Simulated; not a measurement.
**InAs: a single-point run**

Wanted: a converged single-point run for InAs, and a check of what comes out. The structure is shown as the input types it. The cell is built on a prototype (CsCl type) and needn't be the phase found in nature.

Computed with an electronic-structure code (density functional or hybrid calculation with the settings of its input, plane waves (as first typed), unless a step's input says otherwise).

6 further runs of the same task are left out: 2 for a known fault of the program, 4 that didn't finish.

### Step 1. Starting point

The structure is cubic, space group Pm-3m (No. 221). The conventional cell has a = 3.537 Å, b = 3.537 Å, c = 3.537 Å, α = 90.00°, β = 90.00°, γ = 90.00°. In (site symmetry m-3m) is surrounded by 8 As at 3.06 Å. As (site symmetry m-3m) has 8 In at 3.06 Å as nearest neighbours.

Coordinates:

```xyz
2
Lattice="3.5365 0.0000 0.0000 0.0000 3.5365 0.0000 0.0000 0.0000 3.5365" Properties=species:S:1:pos:R:3 pbc="T T T"
In    0.0000    0.0000    0.0000
As    1.7683    1.7683    1.7683
```

### Step 2. The calculation

Contents of input.yaml:

```yaml
crystal:
  lattice:
    - [3.536541079, 0.0, 0.0]
    - [0.0, 3.536541079, 0.0]
    - [0.0, 0.0, 3.536541079]
  atoms:
    - { symbol: In, position: [0.0, 0.0, 0.0] }
    - { symbol: As, position: [0.5, 0.5, 0.5] }
kpoints:
  mp_grid: { grid: [6, 6, 6] }
hamiltonian:
  xc: pbesol
scf:
  occupations: { method: fermi_dirac, width: 0.02 }
  n_extra_bands: 4
  max_iter: 97
output:
  forces: true
  stress: true
  eigenvalues: true
basis:
  ecutrho_ratio: 2
```

Command:

```
dft run input.yaml --threads 4 --pin off --max-ram 3686MiB --backend cpu --events-out ev --progress --plain --runs-dir out
```

The log of the run (excerpt; [...] marks lines left out):

```text
Warning: basis.ecutrho_ratio = 2 (ecutrho = 840 eV) is below the records' recommended 1680 eV
settings of this run that can trade accuracy for cost: basis.ecutrho_ratio < 4. Do not mix this run's numbers with those of runs without the same settings; the input reference describes each key
Warning: RAYON_NUM_THREADS=4 ignored (pool sized by the plan → 4); use --threads N
scf.n_extra_bands = 4 over 14 filled bands (N_el = 28.0): the run solves 18 bands
[...]
Pseudopotentials: kind: paw
Pseudopotential: In, paw, valence charge 13, recommended cutoff 420 eV (normal), In.paw
Pseudopotential: As, paw, valence charge 15, recommended cutoff 420 eV (normal), As.paw
Functional definition: PBEsol
[...]
Crystal: 2 atoms, lattice volume = 44.232 Å³
Basis set: ecut = 420 eV, 847 PW (Γ), exchange–correlation on 40×40×40 points (8 copies of the dense FFT grid, shifted against one another)
Bands: 18, of which v1, the nominal top of the filled ones, is band 14 counted from 1 (13 counted from 0)
Symmetry: 48 space group operations
Space group: Pm-3m (ITA 221), of the structure as read, at distance tolerance 3.5e-5 Å
k-points: 20 of 216
[...]
SCF iter   1: F=—  HF=-10338.084520 eV  |F-HF|=—  |Δ(HF+E_count)|=         —  Δρ=2.38e-3  dr2=2.39e-3  ethr=1.77e-3  ⟨swp⟩=6.2  Hψ=1698  notcnv=0
[...]
SCF iter   6: F=-10338.082264 eV  HF=-10338.082264 eV  |F-HF|=1.69e-8  |Δ(HF+E_count)|=   2.33e-8  Δρ=5.88e-6  dr2=1.38e-8  ethr=3.57e-10  ⟨swp⟩=5.2  Hψ=1494  notcnv=0
[...]
SCF converged after 6 iterations
Free energy (F): -10338.082264 eV
[...]
E sigma→0 (E₀):  -10338.079747 eV
Entropy (-TS):   -0.005034 eV (-2.517 meV/atom)
Fermi energy:    10.978696 eV
[...]
--- Forces (eV/Å), atoms counted from 1 ---
  atom   1  In     0.00000000     0.00000000     0.00000000
  atom   2  As     0.00000000     0.00000000     0.00000000
[...]
--- Stress (GPa, compression-positive) ---
       -1.970635      -0.000000       0.000000
        0.000000      -1.970635       0.000000
        0.000000       0.000000      -1.970635
  P = ⅓ Tr σ = -1.9706 GPa (-19.706 kbar)
--- Band table (eV; the first three rows and the last of 20) ---
  k-point 0: bands = ["-24.5651", "-24.5651", "-24.5628", "-24.5628", "-24.5628", "-3.3950", "-3.3950", "-3.1764", "-3.1764", "-3.1764", "-1.6334", "8.7786", "10.3262", "10.3262", "10.3262", "15.9716", "15.9716", "20.6091"]
[...]
settings of this run that can trade accuracy for cost: basis.ecutrho_ratio < 4. Do not mix this run's numbers with those of runs without the same settings; the input reference describes each key
```

Wall time 4.5 s (4 threads of an Arm CPU, shared host); peak memory 0.32 GiB.

### Step 3. Can this be trusted?

The program finished normally, with warnings (cutoff below recommended). Its log warns: «basis.ecutrho_ratio = 2 (ecutrho = 840 eV) is below the records' recommended 1680 eV»

The suspect setting: basis.ecutrho_ratio is 2. The density cutoff must be at least four times the energy cutoff of the waves.

The test: delete basis.ecutrho_ratio (the default then holds).

### Step 4. A check with that setting changed

Other changes include scf.max_iter.

input.yaml, as its differences from that of step 2:

```diff
@@ -15,3 +15,2 @@
   n_extra_bands: 4
-  max_iter: 97
 output:
@@ -20,3 +19 @@
   eigenvalues: true
-basis:
-  ecutrho_ratio: 2
```

Command:

```
dft run input.yaml --threads 4 --pin off --max-ram 3686MiB --backend cpu --events-out ev --progress --plain --runs-dir out
```

Excerpt of the output:

```text
[...]
Basis set: ecut = 420 eV, 847 PW (Γ), exchange–correlation on 48×48×48 points (8 copies of the dense FFT grid, shifted against one another)
[...]
k-points: 20 of 216
[...]
SCF iter   1: F=—  HF=-10338.084783 eV  |F-HF|=—  |Δ(HF+E_count)|=         —  Δρ=2.44e-3  dr2=2.47e-3  ethr=1.77e-3  ⟨swp⟩=6.3  Hψ=1723  notcnv=0
preconditioner: auto → Resta (q_TF=auto, 2.528 Å⁻¹)  ε∞=3.8  [insulator: Δε(μ)=0.071 eV  Ē_g=14.211 eV  σ=0.020 eV  W_gap=0.71  n_scr=18 (ndim 8)  ℏωp=23.7 eV  f_vac=0.000  D(μ)=3.23/eV (n_scr^D=32)  ε∞_Penn≈3.8]
SCF iter   2: F=—  HF=-10338.082632 eV  |F-HF|=—  |Δ(HF+E_count)|=   2.15e-3  Δρ=1.00e-3  dr2=3.11e-4  ethr=8.82e-6  ⟨swp⟩=2.8  Hψ=843  notcnv=0  defer=4
[...]
SCF iter   5: F=—  HF=-10338.082548 eV  |F-HF|=—  |Δ(HF+E_count)|=   2.99e-8  Δρ=1.67e-5  dr2=1.49e-7  ethr=6.53e-9  ⟨swp⟩=2.0  Hψ=640  notcnv=0  defer=4
SCF iter   6: F=-10338.082548 eV  HF=-10338.082548 eV  |F-HF|=8.72e-9  |Δ(HF+E_count)|=   9.25e-8  Δρ=9.01e-6  dr2=2.28e-8  ethr=3.57e-10  ⟨swp⟩=5.2  Hψ=1457  notcnv=0
[...]
SCF converged after 6 iterations
Free energy (F): -10338.082548 eV
[...]
E sigma→0 (E₀):  -10338.080030 eV
[...]
Fermi energy:    10.978729 eV
[...]
  P = ⅓ Tr σ = -1.9859 GPa (-19.859 kbar)
[...]
```

Run time: 0.9 s. Hardware: 4 threads of an Arm CPU, shared host; peak memory 0.31 GiB.

| run | ending | energy change | pressure (GPa) | gap (eV) | force (eV/Å) | cycles | time |
| --- | --- | --- | --- | --- | --- | --- | --- |
| first try | converged | +0.1 meV/atom | -2.0 | 0.00 | 0.00 | 6 | 4.5 s |
| second try | converged | 0 | -2.0 | 0.00 | 0.00 | 6 | 0.9 s |

### Step 5. Results

```
                           quantity                      value
                          first try    converged, 6 SCF cycles
                 setting under test            ecutrho_ratio 2
                         second try    converged, 6 SCF cycles
energy (zero set by the potentials)             -10338.0825 eV
                           pressure                  -1.99 GPa
                    gap on the mesh  none (metal on this mesh)
                      largest force                 0.000 eV/Å
```

**Reading.** Both runs end at the same energy: the doubtful setting did not spoil the result here.
